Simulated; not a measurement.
Be, DFT, r2SCAN, all-electron LAPW, scalar-relativistic, run on 1 thread of Arm Neoverse V2 on a shared host.

The cell was built from the fcc type and relaxed in the same program, and has space group Fm-3m; it needn't be a known or the stable phase.

Command: `dft run input.yaml --threads 1 --pin off --max-ram 2048MiB --backend cpu --events-out ev --progress --plain --runs-dir out`

```yaml
crystal:
  lattice:
    - [0.0, 1.5789469876, 1.5789469876]
    - [1.5789469876, 0.0, 1.5789469876]
    - [1.5789469876, 1.5789469876, 0.0]
  atoms:
    - { symbol: Be, position: [0.0, 0.0, 0.0] }
kpoints:
  mp_grid: { grid: [20, 20, 20] }
  band_path:
    path:
      - [0.0, 0.0, 0.0]
      - [0.5, 0.0, 0.5]
      - [0.625, 0.25, 0.625]
      - [0.375, 0.375, 0.75]
      - [0.0, 0.0, 0.0]
      - [0.5, 0.5, 0.5]
      - [0.5, 0.25, 0.75]
      - [0.5, 0.0, 0.5]
    npoints: 5
scf:
  occupations: { method: fermi_dirac, width: 0.08 }
hamiltonian:
  xc: r2scan
  pseudopotentials: { kind: all_electron, lapw: { basis_error: 0.0005 } }
output:
  forces: true
  stress: true
  eigenvalues: true
```

(1) How large is the problem that the program sets up?

(2) About how long does it take?

Results:

(1) 256 irreducible k-points, 27 plane waves at Γ, 6 bands.

(2) 3.8 s of wall time for 5 SCF iterations. Times on shared machines scatter by tens of per cent.
